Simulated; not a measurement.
Input

```yaml
crystal:
  lattice:
    - [3.3100374595, 0.0, 0.0]
    - [0.0, 3.3100374595, 0.0]
    - [0.0, 0.0, 3.3100374595]
  atoms:
    - { symbol: Tl, position: [0.0, 0.0, 0.0] }
hamiltonian:
  xc: revpbe
  pseudopotentials:
    kind: paw
    paw:
      Tl: "pseudopotentials/Tl.paw"
basis:
  ecutwfc: 420
  fft_grid_basis: typed
kpoints:
  mp_grid: { grid: [16, 16, 16], shift: [0, 0, 0] }
magnetization:
  spin_polarized: false
scf:
  occupations: { method: fermi_dirac, width: 0.1 }
```

and its output:

```
Engine: dft, aarch64-unknown-linux-gnu
Pseudopotentials: kind: paw
Pseudopotential: Tl, paw, valence charge 13, recommended cutoff 420 eV (normal) 
Functional definition: revPBE
  parameter kappa = 1.245
  parameter beta = 0.06672455060314922
  exchange = pbe_x(kappa = kappa, mu = beta*pi^2/3)
  correlation = pbe_c(beta = beta)
Crystal: 1 atoms, lattice volume = 36.266 Å³
Basis set: ecut = 420 eV, 739 PW (Γ)
Bands: 11, of which v1, the nominal top of the filled ones, is band 7 counted from 1 (6 counted from 0)
Symmetry: 48 space group operations
Space group: Pm-3m (ITA 221), of the structure as read, at distance tolerance 3.3e-5 Å
k-points: 165 of 4096
Non-local potential: Tl, projectors of the file, l = 0: 2, l = 1: 2, l = 2: 2, l = 3: 1
PAW form: soft (Blöchl's): semilocal exchange-correlation on the pseudo side does not see the compensation charge
PAW frozen core: Tl, regenerated for the run's functional, and the local potential with it (the file was generated under x = pbe(κ = 0.804, μ = 0.2195149727645171), c = pbe(β = 0.06672455060314922))
PAW one-centre angular grid: Tl, 590 points (default); XC on 64 Gauss nodes
Initial density: superposition of atomic densities (neutral atoms: chi_scale 0, normalization atom), corrected by the library's trained network
Initial wavefunctions: pseudopotential atomic-orbital guess
Functional: x = revpbe(κ = 1.245, μ = 0.2195149727645171), c = pbe(β = 0.06672455060314922)
SCF iter   1: F=—  HF=-11454.684915 eV  |F-HF|=—  |Δ(HF+E_count)|=         —  Δρ=7.39e-4  dr2=1.65e-4  ethr=1.77e-3  ⟨swp⟩=5.4  Hψ=11381  notcnv=0
SCF iter   2: F=—  HF=-11454.684290 eV  |F-HF|=—  |Δ(HF+E_count)|=   6.26e-4  Δρ=4.14e-4  dr2=3.21e-5  ethr=1.27e-6  ⟨swp⟩=2.0  Hψ=4119  notcnv=0
SCF iter   3: F=—  HF=-11454.684306 eV  |F-HF|=—  |Δ(HF+E_count)|=   1.66e-5  Δρ=4.85e-5  dr2=1.28e-6  ethr=2.47e-7  ⟨swp⟩=2.9  Hψ=2893  notcnv=0
SCF iter   4: F=—  HF=-11454.684307 eV  |F-HF|=—  |Δ(HF+E_count)|=   7.71e-7  Δρ=2.49e-5  dr2=1.28e-7  ethr=9.88e-9  ⟨swp⟩=2.0  Hψ=2878  notcnv=0
iter 5 did not close the SCF: its close was put off for the readings that it lacked (scf_convergence_deferred on its scf_iter line)
SCF iter   5: F=-11454.684307 eV  HF=-11454.684307 eV  |F-HF|=6.69e-9  |Δ(HF+E_count)|=   1.96e-7  Δρ=4.24e-6  dr2=2.68e-9  ethr=9.87e-10  ⟨swp⟩=2.9  Hψ=2943  notcnv=0
SCF iter   6: F=-11454.684307 eV  HF=-11454.684307 eV  |F-HF|=8.55e-11  |Δ(HF+E_count)|=   7.95e-9  Δρ=8.75e-7  dr2=1.23e-10  ethr=2.06e-11  ⟨swp⟩=1.0  Hψ=5241  notcnv=0
SCF 1 converged in 6 iterations: F = -11454.684307 eV  dr2 = 1.23e-10
SCF converged after 6 iterations
Free energy (F): -11454.684307 eV
Harris-Foulkes:  -11454.684307 eV  (|F-HF|=8.55e-11)
Internal energy: -11454.659537 eV  (E = F + TS)
E sigma→0 (E₀):  -11454.671922 eV
Entropy (-TS):   -0.024770 eV (-24.770 meV/atom)
Fermi energy:    7.656190 eV
--- Per-component energies (eV) ---
  E_band       = -29.591880
  E_kinetic    = 332.919979
  E_local      = -1047.172419  (includes V_loc(G=0)·N_el)
  E_nonlocal   = 316.843918
  E_hartree    = 390.741394
  E_xc         = -230.473498
  E_vxc        = -141.124797  (∫ρ·V_xc dr)
  E_paw        = -10174.598038  (= ΣΔE_a)
  E_vpaw       = -272.541420  (= ΣTr[D̂ρ^β])
  E_aug_tail   = 0.000034  (compensation charges beyond the density's cutoff)
  E_ewald      = -1042.990787
  E_core_change = 0.069881  (= ΣΔE_core)
  E_smearing   = -0.024770  (= −TS)
  E_closure    = 0.000000  (closes the sum)
  Σ components = -11454.684307   (vs F -11454.684307, Δ=0.00e0)
```

Run time: the run behind this needed 2.4 s (wall time) on 2 threads of Arm Neoverse N1. The host was shared, and the program was a development build.
